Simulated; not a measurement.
An input:

```yaml
crystal:
  lattice:
    - [0.0, 1.9005188515, 1.9005188515]
    - [1.9005188515, 0.0, 1.9005188515]
    - [1.9005188515, 1.9005188515, 0.0]
  atoms:
    - { symbol: Si, position: [0.0, 0.0, 0.0] }
hamiltonian:
  xc: r2scan
  pseudopotentials:
    kind: paw
    paw:
      Si: "pseudopotentials/Si.paw"
basis:
  ecutwfc: 500
  fft_grid_basis: typed
kpoints:
  mp_grid: { grid: [23, 23, 23], shift: [0, 0, 0] }
magnetization:
  spin_polarized: false
scf:
  occupations: { method: fermi_dirac, width: 0.1 }
```

Terminal output

```
Engine: dft, x86_64-unknown-linux-gnu
Pseudopotentials: kind: paw
Pseudopotential: Si, paw, valence charge 4, recommended cutoff 500 eV (meta_gga) 
Functional definition: r2SCAN
  parameter k0 = 0.174
  parameter k1 = 0.065
  parameter a1 = 4.9479
  exchange = r2scan_x(k0 = k0, k1 = k1, a1 = a1)
  correlation = r2scan_c
Crystal: 1 atoms, lattice volume = 13.729 Å³
Basis set: ecut = 500 eV, 339 PW (Γ), exchange–correlation on 80×80×80 points (64 copies of the dense FFT grid, shifted against one another)
Bands: 6, of which v1, the nominal top of the filled ones, is band 2 counted from 1 (1 counted from 0)
Symmetry: 48 space group operations
Space group: Fm-3m (ITA 225), of the structure as read, at distance tolerance 2.4e-5 Å
k-points: 364 of 12167
Non-local potential: Si, projectors of the file, l = 0: 2, l = 1: 2, l = 2: 2
PAW form: soft (Blöchl's): semilocal exchange-correlation on the pseudo side does not see the compensation charge
PAW frozen core: Si, regenerated for the run's functional (the file was generated under x = pbe(κ = 0.804, μ = 0.2195149727645171), c = pbe(β = 0.06672455060314922))
PAW one-centre angular grid: Si, 302 points (default); XC on 160 Gauss nodes
Initial density: superposition of atomic densities (neutral atoms: chi_scale 0, normalization atom), corrected by the library's trained network
Initial wavefunctions: pseudopotential atomic-orbital guess
Functional: x = r2scan, c = r2scan; τ floored in thin density (d = 2e-4 eV/Å³)
SCF iter   1: F=—  HF=-638.332038 eV  |F-HF|=—  |Δ(HF+E_count)|=         —  Δρ=6.61e-3  dr2=5.70e-3  dr2_τ=4.77e-3  ethr=1.77e-3  ⟨swp⟩=5.0  Hψ=20762  notcnv=0
SCF iter   2: F=—  HF=-638.340537 eV  |F-HF|=—  |Δ(HF+E_count)|=   8.50e-3  Δρ=3.85e-3  dr2=1.88e-3  dr2_τ=2.91e-6  ethr=1.43e-4  ⟨swp⟩=3.0  Hψ=7104  notcnv=0  defer=57
SCF iter   3: F=—  HF=-638.340200 eV  |F-HF|=—  |Δ(HF+E_count)|=   3.37e-4  Δρ=8.86e-4  dr2=9.65e-5  dr2_τ=8.34e-7  ethr=4.70e-5  ⟨swp⟩=2.0  Hψ=2761  notcnv=0  defer=57
SCF iter   4: F=—  HF=-638.340206 eV  |F-HF|=—  |Δ(HF+E_count)|=   6.79e-6  Δρ=1.46e-4  dr2=2.26e-6  dr2_τ=1.03e-8  ethr=2.41e-6  ⟨swp⟩=2.0  Hψ=2779  notcnv=0  defer=57
SCF iter   5: F=—  HF=-638.340207 eV  |F-HF|=—  |Δ(HF+E_count)|=   9.04e-7  Δρ=4.15e-5  dr2=1.74e-7  dr2_τ=1.23e-9  ethr=5.65e-8  ⟨swp⟩=2.1  Hψ=2771  notcnv=0  defer=57
SCF iter   6: F=-638.340207 eV  HF=-638.340207 eV  |F-HF|=3.76e-9  |Δ(HF+E_count)|=   1.60e-7  Δρ=4.20e-6  dr2=1.74e-9  dr2_τ=1.41e-11  ethr=2.50e-9  ⟨swp⟩=2.0  Hψ=3934  notcnv=0
SCF 1 converged in 6 iterations: F = -638.340207 eV  dr2 = 1.74e-9
SCF converged after 6 iterations
Free energy (F): -638.340207 eV
Harris-Foulkes:  -638.340207 eV  (|F-HF|=3.76e-9)
Internal energy: -638.327592 eV  (E = F + TS)
E sigma→0 (E₀):  -638.333900 eV
Entropy (-TS):   -0.012615 eV (-12.615 meV/atom)
Fermi energy:    11.553989 eV
--- Per-component energies (eV) ---
  E_band       = 21.022493
  E_kinetic    = 42.083128
  E_local      = 5.629918  (includes V_loc(G=0)·N_el)
  E_nonlocal   = 24.103444
  E_hartree    = 0.315983
  E_xc         = -52.526977
  E_vxc        = -51.799505  (∫ρ·V_xc dr)
  E_paw        = -518.904314  (= ΣΔE_a)
  E_vpaw       = -1.931466  (= ΣTr[D̂ρ^β])
  E_aug_tail   = 0.000005  (compensation charges beyond the density's cutoff)
  E_vtau       = 2.304971  (kinetic-family band-sum trace: ∫τ·v_τ [+ j·A + Jᵃ·Aᵃ] dr)
  E_ewald      = -138.952346
  E_core_change = -0.076433  (= ΣΔE_core)
  E_smearing   = -0.012615  (= −TS)
  E_closure    = -0.000000  (closes the sum)
  Σ components = -638.340207   (vs F -638.340207, Δ=0.00e0)
```

Launched by

```sh
dft run input.yaml --threads 1 --pin off --max-ram 3584MiB --backend cpu --events-out ev --progress --plain --runs-dir out
```

On 1 thread of Intel(R) Xeon(R) Platinum 8259CL CPU @ 2.50GHz (Skylake/Cascade Lake) (shared host) this took about 7.2 s of wall time and 7.1 s of CPU time.
